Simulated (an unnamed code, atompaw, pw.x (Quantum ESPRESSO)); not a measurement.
## What a changed setting does to a pw.x run (bcc Ta)

Potential: PAW, atompaw 4.2.0.5, PBE; core [Kr] 4d10 4f14, reference 5s2 5p6 5d3 6s2 6p0; waves: 5s (bound): rc 1.40 bohr; 6s (bound): rc 1.95 bohr; 5p (bound): rc 2.20 bohr; 6p (bound, empty): rc 2.90 bohr; 5d (bound): rc 2.90 bohr; 5d channel at 3.95 Ry: rc 2.90 bohr; local part: troulliermartins scheme with l = 3 at 0 Ry, radius 2.35 bohr; core correction: smooth core density matched at 2.35 bohr; augmentation: sinc compensation charge, radius 2.80 bohr; PAW radius 2.90 bohr; waves and projectors: custom rrkj vanderbiltortho.

The reference run (k-mesh 14³, cutoffs 50/500 Ry, Fermi–Dirac 0.01 Ry, mixing_beta 0.4, conv_thr 1e-9, no spin) gives -0.44 GPa at 18.192 Å³/atom, where all-electron LAPW gives 1.22 GPa. This run, with its own iteration cap, changes electron_maxstep to 4, a wrong or extreme entry chosen on purpose.

```
&control
  calculation='scf', prefix='x', pseudo_dir='./', outdir='./tmp', tstress=.true., disk_io='none'
/
&system
  ibrav=0, nat=1, ntyp=1, ecutwfc=50, ecutrho=500, nbnd=14,
  occupations='smearing', smearing='fd', degauss=0.01
/
&electrons
  conv_thr=1e-09, mixing_beta=0.4, electron_maxstep=4
/
ATOMIC_SPECIES
Ta 1.0 Ta.UPF
CELL_PARAMETERS angstrom
  -1.65681297 1.65681297 1.65681297
  1.65681297 -1.65681297 1.65681297
  1.65681297 1.65681297 -1.65681297
ATOMIC_POSITIONS crystal
Ta 0.0000 0.0000 0.0000
K_POINTS automatic
14 14 14 0 0 0
```

```bash
pw.x < Ta.scf.in > Ta.scf.out
```

Problem. How does the run end?

Solution. It does not reach self-consistency within its iteration cap.

```
Message from routine setup:
     using ibrav=0 with symmetry is DISCOURAGED, use correct ibrav instead
     lattice parameter (alat)  =       5.4229  a.u.
     unit-cell volume          =     122.7657 (a.u.)^3
     number of electrons       =        13.00
     number of Kohn-Sham states=           14
     kinetic-energy cutoff     =      50.0000  Ry
     charge density cutoff     =     500.0000  Ry
     scf convergence threshold =      1.0E-09
     Exchange-correlation= SLA PW PBX PBC
     number of k points=   104  Fermi-Dirac smearing, width (Ry)=  0.0100
     iteration #  1     ecut=    50.00 Ry     beta= 0.40
     total energy              =    -727.14628134 Ry
     estimated scf accuracy    <       0.13067203 Ry
     iteration #  2     ecut=    50.00 Ry     beta= 0.40
     total energy              =    -727.14788746 Ry
     estimated scf accuracy    <       0.01558646 Ry
     iteration #  3     ecut=    50.00 Ry     beta= 0.40
     total energy              =    -727.14964490 Ry
     estimated scf accuracy    <       0.00052084 Ry
     iteration #  4     ecut=    50.00 Ry     beta= 0.40
     total energy              =    -727.14995810 Ry
     estimated scf accuracy    <       0.00148781 Ry
     convergence NOT achieved after   4 iterations: stopping
     Message from routine punch:
     Nothing written, as per user request (disk_io='none')
```

The run took about 12 s on one core of a shared host (Intel(R) Xeon(R) Platinum 8259CL CPU @ 2.50GHz, 96 threads, 755 GiB, load 30).

Quantum ESPRESSO was version 7.5.
